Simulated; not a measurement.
## Polymorphs of WP

Method: PBE, scalar-relativistic; spin polarisation where moments were expected; PAW, 420 eV, Gaussian smearing of 0.05 eV.

3 relaxed cells of WP are compared, each from another structure type and at zero pressure. Energies are at 0 K and, with meshes that differ between cells, good to about 5 meV/atom.

```
     start  final group  ΔE (meV/atom)  V (Å³/atom)  gap (eV)  B0 (GPa)  unlike neighbours of W  their mean distance (Å)
 NiAs-type     P6_3/mmc              0        14.63     metal       235                       6                     2.47
 rocksalt*        Fm-3m            741        15.31     metal       206                       6                     2.48
zincblende        F-43m            922        19.93     metal       145                       4                     2.35
```

Unlike neighbours are counted within 20 % of the shortest unlike distance from the first W site.

The lowest is the NiAs-type start (final group P6_3/mmc), 741 meV/atom under the rocksalt start (final group Fm-3m); for scale, kT at 300 K is 26 meV. The bonds lengthen as the coordination of W rises (2.35 Å with 4 neighbours, 2.48 Å with 6 neighbours, a mean of 2 cells), since the same electrons are shared among more bonds, and yet the volume falls (19.9, 15.0 Å³/atom), because higher coordination packs the atoms more densely.

Only the structures tried are compared; a structure that wasn't tried may lie lower. * A small displacement or strain of this cell lowered its energy, so it isn't a true minimum. Spin–orbit coupling is left out, which matters for the heaviest elements here.

All runs used the PAW datasets of the set soft_2.

Wall time of the runs, where recorded: PBE single point (17 runs, 2 to 4 atoms), 0.85 to 44 s each; PBE fixed-volume relaxation (7 runs, 4 atoms), 17 to 21 s each. They ran on 2 threads of Arm Neoverse V2 (where recorded). Each time covers all that its run computed. Some hosts were shared, so the times are rough. The program was a development build.
